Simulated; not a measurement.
Computed with DFT PBE, scalar-relativistic, plane waves, PAW. Settings: cutoff 420 eV, Γ-centred meshes spaced at most about 0.3 Å⁻¹, and about 0.25 Å⁻¹ or finer for metals (2π included), Gaussian smearing. No spin polarisation.

Each guess is relaxed in cell and atoms at zero pressure, on a coarse mesh first where it starts far from rest and then on a converged one. The steps can't lower the symmetry of the start, but it can rise. Energies are static (0 K, no zero-point motion).

Two unrelaxed guesses for Mg3CdS2:

A.

```
CELL_PARAMETERS angstrom
4.16280 0.00000 0.00000
-2.08140 3.60509 0.00000
0.00000 0.00000 7.78058
ATOMIC_POSITIONS crystal
Mg 0.00000 0.00000 0.50000
Mg 0.33333 0.66667 0.00000
Mg 0.33333 0.66667 0.50000
Cd 0.00000 0.00000 0.00000
S 0.66667 0.33333 0.23545
S 0.66667 0.33333 0.76455
```

B.

```
CELL_PARAMETERS angstrom
5.81830 0.00000 0.00000
-2.90915 5.03879 0.00000
0.00000 0.00000 4.47717
ATOMIC_POSITIONS crystal
Mg 0.00000 0.50000 0.50000
Mg 0.50000 0.50000 0.50000
Mg 0.50000 0.00000 0.50000
Cd 0.00000 0.00000 0.00000
S 0.66667 0.33333 0.00000
S 0.33333 0.66667 0.00000
```

Question: Which guess leads to the lower structure, and by how much?

Answer: B ends lower, by 0.68 eV/atom. A: P-6m2 at 19.5 Å³/atom → P-6m2 at 22.7 Å³/atom; B: P6/mmm at 21.9 Å³/atom → P6/mmm at 22.3 Å³/atom. Counting S atoms around Cd and Mg (those within 1.25 times the shortest such distance or 1.15 times the sum of covalent radii; the shortest distance is added where it is long for a bond; a slash parts the counts of unlike sites), the end of A has Mg 6 from 3.1 Å/6 from 3.4 Å, Cd 6 from 3.4 Å and the end of B has Mg 4, Cd 6 from 3.9 Å. End of A. Conventional cell: a = 4.629 Å, c = 7.326 Å. Mg on its first site is surrounded by 3 Mg at 2.67 Å and 6 S at 3.09 Å; Cd has 3 Mg at 2.67 Å and 6 S at 3.41 Å; S is surrounded by 1 S at 3.08 Å, 6 Mg at 3.09 Å, 3 Cd at 3.41 Å and 3 Mg at 3.41 Å; 2 more sites not described. End of B. Conventional cell: a = 6.676 Å, c = 3.464 Å. Mg is surrounded by 4 S at 2.59 Å, 6 Mg at 3.34–3.46 Å and 4 Cd at 3.76 Å; Cd is surrounded by 2 Cd at 3.46 Å, 12 Mg at 3.76 Å and 6 S at 3.85 Å; S has 6 Mg at 2.59 Å, 2 S at 3.46 Å, 3 S at 3.85 Å and 3 Cd at 3.85 Å.

Ends held by symmetry can be saddle points. Neither end is the lowest form computed: that has space group P6/mmm (No. 191) and lies 58 meV/atom below the better end. Some types were kept out of the candidates beforehand, so the set may lack a known form.
